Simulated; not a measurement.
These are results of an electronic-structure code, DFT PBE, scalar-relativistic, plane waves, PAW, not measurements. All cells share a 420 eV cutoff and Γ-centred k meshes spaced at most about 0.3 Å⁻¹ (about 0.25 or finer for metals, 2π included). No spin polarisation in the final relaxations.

All energies are static (0 K, no zero-point motion). All come from trial cells, and lower structures may exist.

Question: Order these relaxed structures of BiTe5 by energy, lowest first, with the energy over the lowest of them.
A.

```
CELL_PARAMETERS angstrom
3.90195 0.00000 0.00000
0.00000 3.90195 0.00000
0.00000 0.00000 11.59993
ATOMIC_POSITIONS crystal
Bi 0.50000 0.50000 0.00000
Te 0.50000 0.50000 0.34393
Te 0.50000 0.50000 0.65607
Te 0.00000 0.00000 0.16195
Te 0.00000 0.00000 0.83805
Te 0.00000 0.00000 0.50000
```

B.

```
CELL_PARAMETERS angstrom
7.28530 0.00000 0.00000
0.00000 7.28530 0.00000
0.00000 0.00000 5.89446
ATOMIC_POSITIONS crystal
Bi 0.50000 0.50000 0.50000
Te 0.72804 0.00000 0.00000
Te 0.27196 0.00000 0.00000
Te 0.00000 0.72804 0.00000
Te 0.00000 0.27196 0.00000
Te 0.50000 0.50000 0.00000
```

C.

```
CELL_PARAMETERS angstrom
7.02689 0.00000 0.00000
-3.51345 6.08547 0.00000
0.00000 0.00000 4.46842
ATOMIC_POSITIONS crystal
Bi 0.00000 0.00000 0.50000
Te 0.00000 0.33519 0.00000
Te 0.66481 0.66481 0.00000
Te 0.33519 0.00000 0.00000
Te 0.66667 0.33333 0.50000
Te 0.33333 0.66667 0.50000
```

D.

```
CELL_PARAMETERS angstrom
6.21907 0.00000 0.00000
-3.10954 5.38587 0.00000
0.00000 0.00000 5.75228
ATOMIC_POSITIONS crystal
Bi 0.00000 0.00000 0.00000
Te 0.00000 0.50000 0.50000
Te 0.33333 0.66667 0.00000
Te 0.66667 0.33333 0.00000
Te 0.50000 0.00000 0.50000
Te 0.50000 0.50000 0.50000
```

Answer: C (0 meV/atom), A (100 meV/atom), B (306 meV/atom), D (331 meV/atom). Forms: C P-62m; A Bi and Te ordered on bcc sites, P4/mmm; B P4/mmm; D CaCu5 type, P6/mmm. Counting Te atoms around Bi (those within 1.25 times the shortest such distance or 1.15 times the sum of covalent radii; a plus sign parts nearer from farther groups; the shortest distance is added where it exceeds 1.18 times the sum of covalent radii): C has Bi 6+6; A has Bi 8+2; B has Bi 2; D has Bi 6+12 from 3.6 Å. B holds Te–Te units of three or more atoms (shortest 2.80 Å) (bonds between like non-metal atoms; other contacts aren't counted). Even the lowest lies +0.13 eV/atom against the elements.

Weakly bound directions are ill-defined at this level, which has no dispersion term (P4/mmm at 52.1 Å³/atom), and this can change margins and order among such cells. Spin–orbit coupling, which can matter for Bi and Te, is left out. In P-62m, P4/mmm at 29.4 Å³/atom, P4/mmm at 52.1 Å³/atom, P6/mmm an odd number of electrons in the primitive cell allows no gap without spin; a larger cell or a magnetic state could open one. A magnetic state wasn't ruled out in cells without spin, among them P-62m, P4/mmm at 29.4 Å³/atom, P4/mmm at 52.1 Å³/atom, P6/mmm. Cells relaxed within their symmetry can be saddle points. Some types were kept out of the candidates beforehand, so the set may lack a known form.

Run times: 4 of the runs behind this (PBE cell relaxation; inputs of 6 atoms) took 29 s to 2.5 min of wall time each, on one thread of Intel Xeon 6975P-C (Granite Rapids). Launch command: `dft run input.yaml --threads 1 --pin off --max-ram 2560MiB --backend cpu --events-out ev --progress --plain --runs-dir out`. The hosts were shared with other jobs. The program was a development build.
